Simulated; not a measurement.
Method: DFT PBE, scalar-relativistic, plane waves, PAW. Cutoff 420 eV, Γ-centred meshes of about 0.25 Å⁻¹ or finer for metals and 0.3 Å⁻¹ for insulators (2π included), Gaussian smearing. No spin polarisation.

Relaxed forms of MgCd2Te3:

Cell 1.

```
CELL_PARAMETERS angstrom
-2.33040 2.33040 9.84085
2.33040 -2.33040 9.84085
2.33040 2.33040 -9.84085
ATOMIC_POSITIONS crystal
Mg 0.00000 0.00000 0.00000
Cd 0.33437 0.33437 0.00000
Cd 0.66563 0.66563 0.00000
Te 0.91918 0.41918 0.50000
Te 0.58082 0.08082 0.50000
Te 0.25000 0.75000 0.50000
```

Cell 2.

```
CELL_PARAMETERS angstrom
3.09796 -6.63311 0.00000
3.09796 6.63311 0.00000
0.00000 0.00000 4.58841
ATOMIC_POSITIONS crystal
Mg 0.00000 0.00000 0.00000
Cd 0.64478 0.35522 0.50000
Cd 0.35522 0.64478 0.50000
Te 0.85909 0.14091 0.50000
Te 0.50000 0.50000 0.00000
Te 0.14091 0.85909 0.50000
```

Task: Order them by Kohn–Sham gap, widest first, and say which is lowest in energy.

Result: Gaps on the mesh: 1.10 eV for cell 1, none for cell 2. Lowest in energy is cell 1; cell 2 lies 153 meV/atom higher. The lowest form also has the widest gap. Counting Te atoms around Cd and Mg (those within 1.25 times the shortest such distance or 1.15 times the sum of covalent radii): cell 1 (I-4m2, 35.6 Å³/atom) has Mg 4, Cd 4; cell 2 (Cmmm, 31.4 Å³/atom) has Mg 6, Cd 5.

Gaps are read on each cell's k mesh and can be smaller between its points; Kohn–Sham gaps at this level usually fall short of measured ones, and a small gap can close altogether. Spin–orbit coupling, which can matter for Te, is left out. With atoms moved at random, cell 1 came back. Cell 2 had no clear such test and can be a saddle point. Some types were kept out of the candidates beforehand, so the set may lack a known form.

Of two of the runs behind this (PBE cell relaxation; inputs of 6 atoms), the shorter needed 3 min of wall time and the longer 3.5 min, on one thread of Intel Xeon 6975P-C (Granite Rapids). Launch command: `dft run input.yaml --threads 1 --pin off --max-ram 2560MiB --backend cpu --events-out ev --progress --plain --runs-dir out`. The hosts were shared, so the times are rough. The program was a development build.
